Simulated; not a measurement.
The calculation used an electronic-structure code, DFT PBE, scalar-relativistic, plane waves, PAW. All cells share a 420 eV cutoff and Γ-centred k meshes spaced about 0.3 Å⁻¹ or finer (0.25 for metals, 2π included). No spin polarisation in the final relaxations.

Each of these unrelaxed guesses is relaxed in cell and atoms within its symmetry. A guess keeps its type if space group and coordination stay and the shape of the cell changes little (axis ratios within about 15 %, angles within 6°); the volume may change.

1. ScInTeSe

Space group R3m:H (No. 160). a = 4.050 Å, b = 4.050 Å, c = 21.500 Å, α = 90.00°, β = 90.00°, γ = 120.00°
```csv
atom,site,symmetry,x,y,z
Sc,3a,3m,0.0000,0.0000,0.0000
In,3a,3m,0.3333,0.6667,0.1667
Te,3a,3m,0.0000,0.0000,0.2540
Se,3a,3m,0.6667,0.3333,0.0673
```

2. Mg3Sn2N2

Space group P-3m1 (No. 164). a = 3.657 Å, b = 3.657 Å, c = 9.139 Å, α = 90.00°, β = 90.00°, γ = 120.00°
```json
{"atom": "Mg", "site": "2d", "symmetry": "3m.", "x": "0.3333", "y": "0.6667", "z": "0.6949"}
{"atom": "Mg", "site": "1a", "symmetry": "-3m.", "x": "0.0000", "y": "0.0000", "z": "0.0000"}
{"atom": "Sn", "site": "2d", "symmetry": "3m.", "x": "0.6667", "y": "0.3333", "z": "0.8399"}
{"atom": "N", "site": "2d", "symmetry": "3m.", "x": "0.3333", "y": "0.6667", "z": "0.5666"}
```

3. HfNb3O3

Space group Pm-3m (No. 221). a = 4.364 Å, b = 4.364 Å, c = 4.364 Å, α = 90.00°, β = 90.00°, γ = 90.00°
| atom | site | symmetry | x | y | z |
| --- | --- | --- | --- | --- | --- |
| Hf | 1b | m-3m | 0.5000 | 0.5000 | 0.5000 |
| Nb | 3d | 4/mm.m | 0.0000 | 0.5000 | 0.0000 |
| O | 3c | 4/mm.m | 0.5000 | 0.0000 | 0.5000 |

4. ZnSe4

Space group C2 (No. 5). a = 5.660 Å, b = 5.660 Å, c = 7.600 Å, α = 90.00°, β = 90.00°, γ = 90.00°
| atom | site | symmetry | x | y | z |
| --- | --- | --- | --- | --- | --- |
| Zn | 2a | 2 | 0.0000 | 0.0000 | 0.0000 |
| Se | 4c | 1 | 0.7000 | 0.9440 | 0.5390 |
| Se | 4c | 1 | 0.2500 | 0.7500 | 0.1900 |

**Question.** Which guesses survive the relaxation?

**Answer.** Guesses 1 and 3 keep their type.

```csv
guess,kept,start group,end group,V start (Å³/atom),V end,"b/a and c/a, end over start",nearest neighbours start,nearest neighbours end
1,yes,R3m,R3m,25.5,28.5,"1.00, 1.09","In 6, Sc 6, Se 3, Te 6","In 6, Sc 6, Se 3, Te 6"
2,no,P-3m1,P-3m1,15.1,18.1,"1.00, 1.28","Mg 1/6, N 1, Sn 6","Mg 4/12, N 5, Sn 1"
3,yes,Pm-3m,Pm-3m,11.9,12.4,"1.00, 1.00","Hf 6, Nb 4, O 6","Hf 6, Nb 4, O 6"
4,no,C2,C2,24.3,26.0,"0.72, 0.91","Se 2/3, Zn 4","Se 2/3, Zn 4"
```

Neighbours count within 15 % of an atom's shortest distance; end groups are read at 0.02 Å (0.05 Å in metals).

Spin–orbit coupling, which can matter for Hf and Te, is left out. In HfNb3O3 Pm-3m an odd number of electrons in the primitive cell allows no gap without spin; a larger cell or a magnetic state could open one. With atoms moved at random, ZnSe4 C2 came back. Without a clear test, and held by symmetry: ScInTeSe R3m, Mg3Sn2N2 P-3m1 and HfNb3O3 Pm-3m.

In counts of neighbours, a slash parts the counts of unlike sites.

Timing: 8 of the runs behind this (inputs of 4 to 7 atoms; 1 unconverged or failed) lasted 12 s to 5.8 min of wall time each (median 99 s), on one thread of Intel Xeon at 2.7 GHz. Launch command: `dft run input.yaml --threads 1 --pin off --max-ram 2560MiB --backend cpu --events-out ev --progress --plain --runs-dir out`. The hosts were shared with other jobs. The program was a development build.
